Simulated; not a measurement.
G0W0 run on LiBr (Fm-3m)

All numbers below come from G0W0@PBE, full frequency by contour deformation, hand-made PAW set at its accurate level-dev.

The input was:

```json
{
 "crystal": {"lattice": [[0.0, 2.72, 2.72], [2.72, 0.0, 2.72], [2.72, 2.72, 0.0]], "atoms": [{"symbol": "Li", "position": [0.0, 0.0, 0.0]}, {"symbol": "Br", "position": [0.5, 0.5, 0.5]}]},
 "basis": {"precision": "f64", "xc_grid": 2},
 "kpoints": {"mp_grid": {"grid": [4, 4, 4], "shift": [0, 0, 0]}},
 "hamiltonian": {"xc": "pbe", "dispersion": "none", "pseudopotentials": {"kind": "paw", "source": "dft", "level": "accurate"}},
 "magnetization": {"spin_polarized": false},
 "scf": {"lower_state_search": "off", "max_iter": 200, "occupations": {"method": "fixed"}, "convergence": {"dr2_threshold": "1e-10 eV"}},
 "output": {},
 "gw": {"n_empty_bands": 259, "ecut_chi": 200, "ecutfock_ratio": 2, "qp_bands": ["v1", "c1"], "screening": {"model": "contour_deformation"}}
}
```

Levels count from the highest filled Kohn-Sham level listed; ε_QP = ε_KS + Z(Σ − Vxc). VB is the top filled band, CB the lowest empty one. The wave cutoff came out at 800 eV.

```tsv
k	band	ε_KS (eV)	Σx − Vxc (eV)	Σc (eV)	Z	ε_QP (eV)
Γ	VB	0.00	-3.54	1.44	0.80	-1.68
Γ	CB	5.08	4.33	-3.63	0.84	5.66
```

The gap (direct at Γ) opens from 5.08 eV to 7.35 eV.

Electronic (ion-clamped) dielectric constant on this mesh, from the head of the inverse dielectric matrix: 3.4.

The cell is a model at fixed atoms and needn't be the relaxed known crystal. Spin-orbit coupling is left out. The mesh is coarse, so these are values at the stated settings, not converged ones. Band sums or response are cut, so the gap isn't at its basis limit.
